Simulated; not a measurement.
One element of this relaxed crystal is hidden as X:

```
cell (Å)
  3.248 0.000 0.000
  0.000 3.248 0.000
  0.000 0.000 3.248
  Hf 0.0000 0.0000 0.0000
  X 0.5000 0.5000 0.5000
```

All-electron LAPW under PBE, scalar-relativistic and without spin polarisation, finds it within 0.02 GPa of zero pressure, with a formation energy of -0.77 eV/atom from the elements, no gap. The structure needn't be the ground state.

Which element is X?

Ru, which makes the crystal HfRu. Neighbours weren't tried against these numbers.

Time and hardware: of two timed runs behind this (inputs of 2 atoms), the shorter took 1.3 s of wall time and the longer 15 s, on 2 threads of Intel Xeon 6975P-C (Granite Rapids). The hosts were shared, and the program was a development build.
